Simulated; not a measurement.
A free-standing Janus 2H monolayer of TiOTe was relaxed with 5 functionals in a PAW code, cell and atoms free, the symmetry of the start kept (meshes: PBE 12×12×1, r2SCAN 12×12×1, PBEsol 12×12×1, LDA 12×12×1, HSE06 6×6×1). All values are calculated for a non-magnetic cell, which may be hypothetical.

The PBE result:
```xyz
3
Lattice="3.2645 0.0000 0.0000 -1.6322 2.8271 0.0000 0.0000 0.0000 30.4587" Properties=species:S:1:pos:R:3 pbc="T T F"
Ti    0.0000    1.8847    9.4613
O     1.6322    0.9424   10.2083
Te    1.6322    0.9424    7.3304
```
Two periodic directions, a and b.

The sheet's in-plane cell has a = 3.264 Å, b = 3.264 Å (γ = 120.0°), and its outermost atoms lie 2.88 Å apart along the normal. Around Ti lie 3 O at 2.03 Å and 3 Te at 2.84 Å; around O lie 3 Ti at 2.03 Å and 1 Te at 2.88 Å; around Te lie 3 Ti at 2.84 Å and 1 O at 2.88 Å and 6 Te at 3.26 Å.

(1) What lattice does LDA give?

(2) How does the cell change with PBEsol?

(3) Held at the r2SCAN cell, what mean stress do LDA and PBE find, and does its sign point to their own minimum?

The cell is metallic with PBE, r2SCAN, PBEsol, LDA, and these meshes limit the relaxed cells of a metal. A gap that a hybrid shows on its coarser mesh alone may close between the points.

Answers

(1) a = 3.191 Å; the area differs by -4.4 % from PBE's. Ti has 3 O at 1.98 Å and 3 Te at 2.80 Å; O has 3 Ti at 1.98 Å and 1 Te at 2.84 Å; Te has 3 Ti at 2.80 Å and 1 O at 2.84 Å and 6 Te at 3.19 Å.

(2) a = 3.217 Å; the area differs by -2.9 % from PBE's. Ti is surrounded by 3 O at 2.00 Å and 3 Te at 2.82 Å; O is surrounded by 3 Ti at 2.00 Å and 1 Te at 2.86 Å; Te is surrounded by 3 Ti at 2.82 Å and 1 O at 2.86 Å and 6 Te at 3.22 Å.

(3) Yes. LDA -4.07 N/m, and its relaxed area is -4.2 % from r2SCAN's; PBE +0.58 N/m, and its relaxed area is +0.3 % from r2SCAN's. Compression counts positive, so a positive stress asks for a larger cell.

Spin-orbit coupling is left out, which matters wherever the heavy atoms make up the band edges.

For some runs the program warns that the potential is rough where the density is thin, which bears on empty states near the vacuum.

Wall times with 3 atoms in the input: LDA single point, 2.3 s; PBE band structure, 2.9 s; PBEsol relaxation, 9.2 s; LDA relaxation, 11 s; PBE relaxation, 18 s; r2SCAN relaxation, 20 s; HSE06 relaxation, 4 min. They ran on 4 threads of Intel Xeon Platinum 8559C (Emerald Rapids). Launch command: `dft run input.yaml --threads 4 --pin off --max-ram 5529MiB --backend cpu --events-out ev --progress --plain --runs-dir out`. Each time covers all that its run computed. The hosts were shared, so the times are rough. The program was a development build.
